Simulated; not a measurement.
Two states of Ba$_{2}$CoHWO$_{6}$

```
CELL_PARAMETERS angstrom
0.00406 4.06572 4.05068
4.06748 0.00115 4.05358
4.07261 4.07377 -0.00398
ATOMIC_POSITIONS crystal
Ba 0.24816 0.24927 0.25356
Ba 0.74703 0.75741 0.75228
Co 0.99908 0.00196 0.99911
O 0.74670 0.26244 0.25748
O 0.25824 0.73759 0.26343
O 0.26158 0.73599 0.74611
O 0.73664 0.26689 0.73266
O 0.26200 0.26384 0.73957
O 0.73387 0.73717 0.26217
W 0.50342 0.49815 0.48991
H 0.91890 0.27885 0.70238
```

Single point with PBE. Cutoff 420 eV, PAW datasets, 4×4×4 (shifted by 0.5, 0, 0 steps) k mesh, fermi-dirac filling (width 0.1 eV). The cell carries a charge of -1 e on a uniform background.

State A: Co3 down (collinear spin). State B: no moments (no spin polarisation).

**Question.** Which state is lower, and how do they differ?

**Answer.** State A is lower by 93.8 meV an atom at zero smearing; in free energy at this smearing B lies +85.9 meV an atom from A.

```csv
state,free energy (meV/atom),largest moment in a small sphere (μB),net moment (μB/cell),gap on mesh (eV),pressure (GPa),largest force (eV/Å)
A,0.0,1.77,2.80,metal,n/a,3.14
B,85.9,0.00,0.00,metal,n/a,3.31
```

Origin: a cell with a point defect, so it need not be a known compound. Caveats: semilocal functionals often miss the gap of such magnets; the k mesh is coarse if the cell is a metal; atoms or cell far from equilibrium; charged cell with a uniform background; odd electron count without spin polarisation, so a magnetic state may lie lower.

Of two timed runs behind this (inputs of 11 atoms), the shorter took 18 s of wall time and the longer 52 s, on 2 threads (processor not recorded). The program was a development build.
